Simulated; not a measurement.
**Quasiparticle levels of BiF3 (Fm-3m)**

Theory: G0W0@PBE, full frequency by contour deformation, norm-conserving pseudopotentials.

Input files:

```yaml
crystal:
  lattice:
    - [0.0, 2.93, 2.93]
    - [2.93, 0.0, 2.93]
    - [2.93, 2.93, 0.0]
  atoms:
    - { symbol: Bi, position: [0.0, 0.0, 0.0] }
    - { symbol: F, position: [0.25, 0.25, 0.25] }
    - { symbol: F, position: [0.5, 0.5, 0.5] }
    - { symbol: F, position: [0.75, 0.75, 0.75] }
basis:
  precision: f64
  xc_grid: 2
kpoints:
  mp_grid: { grid: [4, 4, 4], shift: [0, 0, 0] }
hamiltonian:
  xc: pbe
  dispersion: none
  pseudopotentials: { kind: nc }
magnetization:
  spin_polarized: false
scf:
  lower_state_search: "off"
  max_iter: 200
  occupations: { method: fixed }
  convergence: { dr2_threshold: "1e-10 eV" }
output: {}
gw:
  n_empty_bands: 324
  ecut_chi: 200
  ecutfock_ratio: 2
  qp_bands: [v1, c1]
  screening: { model: contour_deformation }
```

Levels count from the highest filled Kohn-Sham level listed; ε_QP = ε_KS + Z(Σ − Vxc). VB is the top filled band, CB the lowest empty one. Points in brackets are given in fractions of the reciprocal vectors. The wave cutoff came out at 1320 eV.

```tsv
k	band	ε_KS (eV)	Σx − Vxc (eV)	Σc (eV)	Z	ε_QP (eV)
Γ	VB	-0.99	-7.09	5.73	0.68	-1.91
Γ	CB	5.56	3.44	-3.10	0.79	5.83
(0.25, -0.5, -0.25)	VB	0.00	-7.08	5.89	0.70	-0.83
(0, 0.25, 0.25)	CB	3.80	3.28	-3.21	0.82	3.87
```

The gap (from k = (0.25, -0.5, -0.25) to k = (0, 0.25, 0.25)) opens from 3.80 eV to 4.70 eV.

Electronic (ion-clamped) dielectric constant on this mesh, from the head of the inverse dielectric matrix: 4.6.

With norm-conserving pseudopotentials the core–valence exchange is only approximate, which can shift gaps by tenths of an eV and RPA lattice constants by most of a per cent. The cell is a model at fixed atoms and needn't be the relaxed known crystal. Spin-orbit coupling is left out. The mesh is coarse, so these are values at the stated settings, not converged ones. Band sums or response are cut, so the gap isn't at its basis limit. The gap is read on the mesh, and the crystal's band edges can lie off it. Meshes this coarse can overestimate the dielectric constant by a tenth and more.
